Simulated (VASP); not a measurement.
Crystal: TiO.

```
Ti O
1.0
     3.00943    0.00000    0.00000
    -1.50472    2.60625    0.00000
     0.00000    0.00000    2.93706
Ti O
1 1
Direct
  0.00000 0.00000 0.00000
  0.66667 0.33333 0.50000
```

The cell comes from a database or a generator and needn't be the stable form of this composition.

Base run:

* Program: VASP 6.6.1
* Functional: PBEsol
* Potentials or basis: VASP PAW PBE potentials, release 64 (Ti_sv, O)
* Cutoff: 520 eV
* k mesh: 7 × 7 × 6
* Occupations: gaussian, width 0.05 eV
* Spin: collinear spin, ferromagnetic start
* Starting moments: [1.0, 0.0] μB
* Fixed moment: 2 μB

Its results: pressure -15.2 GPa; net moment 2.00 μB per cell.

Q: The run is repeated on the same cell with these changes: fixed moment from 2 μB to none; further incar settings from ALGO = Normal; EDIFF = 1e-06 to ALGO = Normal; EDIFF = 1e-06; NBANDS = 20. What comes out?

A: Pressure -32.8 GPa; net moment 0.00 μB per cell.

Caveats: the PAW data sets were made with another functional, which shifts forces and pressure a little; the total moment is fixed, so each spin has its own Fermi level (some runs); the pressure on the cell as given is tens of GPa (some runs).

Timing: of two timed runs behind this (PBEsol single point; inputs of 2 atoms), the shorter took 9 s of wall time and the longer 11 s, on one MPI rank of Intel Xeon 6975P-C (Granite Rapids). Launch command: `mpirun -np 1 vasp_std > vasp.out`. The hosts were shared with other jobs, which can slow a run.
